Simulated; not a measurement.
The system is AlCl.

```
Al Cl
1.0
     0.00000    2.84863    2.84863
     2.84863    0.00000    2.84863
     2.84863    2.84863    0.00000
Al Cl
1 1
Direct
  0.50000 0.50000 0.50000
  0.00000 0.00000 0.00000
```

The cell was built by a generator and needn't be a form met in nature.

```yaml
Program: an electronic-structure code
Task: relaxation of cell and atoms
Functional: LDA
Potentials_or_basis: built-in PAW
Cutoff: "420 eV (not typed: the program's choice for these potentials)"
k_mesh: 8 × 8 × 8
Occupations: fermi-dirac, width 0.05 eV
Spin: no spin polarisation
```

At the start: volume 23.12 Å³/atom.

**Question.** How do energy, volume and symmetry change on relaxing?

**Answer.** It ends after 5 steps and the volume is 24.93 Å³/atom (+7.9 %); space group Fm-3m (No. 225, to 0.05 Å).

The path:
| step | energy change (eV) | largest force (eV/Å) | volume (Å³) |
| --- | --- | --- | --- |
| 1 | 0.0000 | 0.0000 | 46.23 |
| 2 | -0.0233 | 0.0000 | 49.09 |
| 3 | -0.0242 | 0.0000 | 49.77 |
| 4 | -0.0242 | 0.0000 | 49.87 |
| 5 | -0.0245 | 0.0000 | 49.87 |

Final structure:
```
Al Cl
1.0
     0.00000    2.92144    2.92144
     2.92144    0.00000    2.92144
     2.92144    2.92144    0.00000
Al Cl
1 1
Direct
  0.50000 0.50000 0.50000
  0.00000 0.00000 0.00000
```

Caveat: the plane-wave basis is chosen anew once the cell has moved, so the energies of steps on either side of that aren't comparable; the PAW data sets come from PBE, with cores solved anew for the run's functional, which leaves a small shift of forces and pressure.

The LDA cell relaxation behind this (2 atoms in its input) took 2.9 s (wall time) on 2 threads of Arm Neoverse V1, with a peak memory of 0.28 GiB. Launch command: `dft run input.yaml --threads 2 --pin off --max-ram 5632MiB --backend cpu --events-out ev --progress --plain --runs-dir out`. The host was shared with other jobs. The program was a development build.
